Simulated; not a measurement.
Level of theory: DFT PBE, scalar-relativistic, plane waves, PAW. All cells share a 420 eV cutoff and Γ-centred k meshes spaced at most about 0.3 Å⁻¹ (2π included). No spin polarisation.

These are static total energies at zero pressure.

Compare these two cells of MgCd2S3, each relaxed at this level.

A. Space group I-4m2 (No. 119), tetragonal, a = 4.142 Å, c = 17.479 Å. Mg has 4 S at 2.48 Å; Cd is surrounded by 4 S at 2.56 Å; around S on a site of symmetry 2mm lie 2 Mg at 2.48 Å and 2 Cd at 2.56 Å; S on a site of symmetry -4m2 has 4 Cd at 2.56 Å.

B. Space group Cmc2_1 (No. 36), orthorhombic, a = 12.425 Å, b = 7.172 Å, c = 6.731 Å. Mg is surrounded by 4 S at 2.46–2.47 Å; around Cd lie 4 S at 2.56–2.57 Å; S on a site of symmetry 1 is surrounded by 1 Mg at 2.46 Å and 3 Cd at 2.56–2.57 Å; S on a site of symmetry m is surrounded by 2 Mg at 2.47 Å and 2 Cd at 2.57 Å.

Question: Which would you expect to be lower, and how large is the difference?

Answer: B is lower, by 4 meV/atom. A has Mg and Cd ordered on zinc blende sites, space group I-4m2 (No. 119), 25.0 Å³/atom and a gap of 1.66 eV on its mesh; B has Mg and Cd ordered on wurtzite sites, space group Cmc2_1 (No. 36), 25.0 Å³/atom and a gap of 1.83 eV. Both come from invented guesses.

Kohn–Sham gaps at this level usually fall short of measured ones. Cells relaxed within their symmetry can be saddle points.
